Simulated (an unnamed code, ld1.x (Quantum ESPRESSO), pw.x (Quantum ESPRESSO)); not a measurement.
## pw.x on bcc Nb: one setting changed

Potential: PAW, ld1.x (Quantum ESPRESSO) 7.5, PBE; core [Ar] 3d10, reference 4s2 4p6 4d3 5s0 5p0; waves: 4s (bound): rcut 1.50, rcutus 1.65 bohr; 5s (bound, empty): rcut 1.50, rcutus 1.65 bohr; 4p (bound): rcut 2.25, rcutus 2.50 bohr; 5p (bound, empty): rcut 2.25, rcutus 2.50 bohr; 4d (bound): rcut 1.35, rcutus 1.70 bohr; 4d channel at -0.65 Ry: rcut 1.35, rcutus 1.70 bohr; local part: all-electron potential smoothed inside 2.45 bohr (lloc = -1); core correction: Bessel-smoothed model core inside 1.30 bohr; augmentation: PSQ, inside the norm-conserving radii.

The reference run (k-mesh 14³, cutoffs 60/480 Ry, Fermi–Dirac 0.01 Ry, mixing_beta 0.4, conv_thr 1e-9, no spin) gives 2.16 GPa at 18.179 Å³/atom, where all-electron LAPW gives 0.16 GPa. This run, with its own iteration cap, changes ecutwfc to 3, a wrong or extreme entry chosen on purpose.

```
&control
  calculation='scf', prefix='x', pseudo_dir='./', outdir='./tmp', tstress=.true., disk_io='none'
/
&system
  ibrav=0, nat=1, ntyp=1, ecutwfc=3, ecutrho=480, nbnd=14,
  occupations='smearing', smearing='fd', degauss=0.01
/
&electrons
  conv_thr=1e-09, mixing_beta=0.4, electron_maxstep=70
/
ATOMIC_SPECIES
Nb 1.0 Nb.UPF
CELL_PARAMETERS angstrom
  -1.65641822 1.65641822 1.65641822
  1.65641822 -1.65641822 1.65641822
  1.65641822 1.65641822 -1.65641822
ATOMIC_POSITIONS crystal
Nb 0.0000 0.0000 0.0000
K_POINTS automatic
14 14 14 0 0 0
```

```bash
pw.x < Nb.scf.in > Nb.scf.out
```

Question: How does the run end?

Answer: It stops with "memory_report: more bands than PWs!".

```
Message from routine setup:
     using ibrav=0 with symmetry is DISCOURAGED, use correct ibrav instead
     lattice parameter (alat)  =       5.4216  a.u.
     unit-cell volume          =     122.6780 (a.u.)^3
     number of electrons       =        13.00
     number of Kohn-Sham states=           14
     kinetic-energy cutoff     =       3.0000  Ry
     charge density cutoff     =     480.0000  Ry
     scf convergence threshold =      1.0E-09
     Exchange-correlation= SLA  PW   PBX  PBC
     number of k points=   104  Fermi-Dirac smearing, width (Ry)=  0.0100
     Error in routine memory_report (1):
     more bands than PWs!
```

The run took about 0.7 s on one core of a shared host (AMD EPYC 9R14, 96 threads, 370 GiB, load 71).
